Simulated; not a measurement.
How an unstable NaAl structure lowers its energy

Level of theory: DFT PBE, scalar-relativistic, plane waves, PAW. Settings: cutoff 420 eV, Γ-centred meshes no coarser than 0.19 Å⁻¹ for metals and 0.3 Å⁻¹ for insulators (2π included), Gaussian smearing.

The start was the rock salt type (Fm-3m, No. 225), relaxed within its symmetry. A cell of 8 atoms (4 times the primitive one) was then disturbed at random, relaxed without symmetry and relaxed once more on a fine mesh. The k mesh leaves about 4 meV/atom of noise in metals.

Before:

```
Na Al
1.0
     0.00000    3.07266    3.07266
     3.07266    0.00000    3.07266
     3.07266    3.07266    0.00000
Na Al
1 1
Direct
  0.00000 0.00000 0.00000
  0.50000 0.50000 0.50000
```

After:

```cif
data_structure
_symmetry_space_group_name_H-M 'Pmmn:1'
_symmetry_Int_Tables_number 59
_cell_length_a 3.0313
_cell_length_b 4.0689
_cell_length_c 8.1469
_cell_angle_alpha 90.000
_cell_angle_beta 90.000
_cell_angle_gamma 90.000
_cell_volume 100.48
loop_
_atom_site_label
_atom_site_type_symbol
_atom_site_symmetry_multiplicity
_atom_site_Wyckoff_symbol
_atom_site_fract_x
_atom_site_fract_y
_atom_site_fract_z
_atom_site_occupancy
Na1 Na 2 a 0.00000 0.00000 0.67094 1
Al1 Al 2 a 0.50000 0.50000 0.93009 1
```

Task: Is this a distortion of the same structure or a reconstruction, and what lowers the energy?

Result: A reconstruction, from Fm-3m (No. 225) to Pmmn (No. 59). Na–Na bonds form, at 3.03 Å where the closest pair was 4.35 Å apart; each Al has on average 5 Na contacts in place of 6, longer on average (3.07 → 3.29 Å); Al–Al bonds form, at 2.78 Å.

Task: What does it gain?

Result: 499 meV/atom, with the volume going from 29.01 to 25.12 Å³/atom. Against the elements the energy goes from 0.64 to 0.14 eV/atom, so the compound stays hypothetical.

Cost: 4 runs of about 11 core-minutes in all, on Intel Xeon Platinum 8488C (Sapphire Rapids) (shared hosts).